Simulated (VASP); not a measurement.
Write the native input for VASP 6.6.1 that does the following.

```yaml
Task: single point
Functional: r2SCAN
Potentials_or_basis: VASP PAW PBE potentials, release 64 (Mn_pv, Zr_sv)
Cutoff: 520 eV
k_mesh: 9 × 9 × 9
Occupations: methfessel-paxton, width 0.0792 eV
Spin: no spin polarisation
Dipole_correction: no
Further_INCAR_settings: ALGO = Normal; EDIFF = 1e-07; NBANDS = 47
```

The structure of ZrMn2 lies in POSCAR:

```
ZrMn2
1.0
    0.0000000000      3.3931730000      3.3931730000
    3.3931730000      0.0000000000      3.3931730000
    3.3931730000      3.3931730000      0.0000000000
Mn Zr
4 2
Direct
    0.6250000000      0.6250000000      0.6250000000
    0.1250000000      0.6250000000      0.6250000000
    0.6250000000      0.6250000000      0.1250000000
    0.6250000000      0.1250000000      0.6250000000
    0.0000000000      0.0000000000      0.0000000000
    0.2500000000      0.2500000000      0.2500000000
```

The cell was built by a generator and needn't be a form met in nature.

These files were run (other wordings do the same):

INCAR

```
PREC     = Accurate       # precision mode
ENCUT    = 520            # plane-wave cutoff, eV
EDIFF    = 1E-7           # SCF threshold, eV
ISMEAR   = 1              # smearing method
SIGMA    = 0.0792         # smearing width, eV
LREAL    = False          # projectors in reciprocal space
LASPH    = True           # aspherical terms in the spheres
NELM     = 80             # most SCF steps
ALGO     = Normal         # electronic algorithm
ISIF     = 2              # what is computed and relaxed
LWAVE    = False          # write WAVECAR
LCHARG   = False          # write CHGCAR
METAGGA  = R2SCAN         # meta-GGA
LMIXTAU  = True         
NBANDS   = 47             # bands
```

KPOINTS

```
Automatic mesh
0
Gamma
  9 9 9
```

Potentials or basis: VASP PAW PBE potentials, release 64 (Mn_pv, Zr_sv).

The run is started by

```console
$ cat potpaw_PBE.64/Mn_pv/POTCAR potpaw_PBE.64/Zr_sv/POTCAR > POTCAR
$ mpirun -np 1 vasp_std > vasp.out
```

It gave:

- Pressure: 18.0 GPa
- Band gap on the k mesh: none (metal or under the smearing width)

Caveat: so large a pressure means that the cell lies far from this level's equilibrium, or that cutoff or potentials fall short; the potentials were made for another functional, which shifts forces and pressure.

Wall time 6.6 min on 1 thread of Intel(R) Xeon(R) Platinum 8488C (Sapphire Rapids) (shared host), peak memory 0.27 GiB.
